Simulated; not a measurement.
Tubes are rolled from the relaxed InP monolayer (P3m1, bond 2.46 Å, gap on the mesh 1.16 eV), with In inside where it is buckled; atoms and period are relaxed, and energies count from the flat sheet.

The calculation used DFT PBEsol, scalar-relativistic, plane waves, PAW.

Cutoff 420 eV, Gaussian smearing of 0.05 eV, energies at zero smearing, symmetry of each start kept, no spin polarisation.

Question: Order these by excess energy, lowest first.
A. (5,0)
B. (3,3)

Answer: B (-87.9 meV/atom), A (-78.1 meV/atom).

| start | atoms | k mesh | excess energy (meV/atom) | period (Å) | mean diameter (Å) | gap on the mesh (eV) | highest filled level or Fermi level under vacuum (eV) |
| --- | --- | --- | --- | --- | --- | --- | --- |
| (3,3) | 12 | 1×1×11 | -87.9 | 4.064 | 7.08 | 1.38 | 5.22 |
| (5,0) | 20 | 1×1×7 | -78.1 | 6.905 | 6.97 | 1.20 | 5.39 |

An odd mesh misses points on the zone edge, so a gap read on it can be too wide.

Cost: 2 runs of about 15 core-minutes in all, on Intel Xeon Platinum 8259CL (Skylake/Cascade Lake) (shared hosts).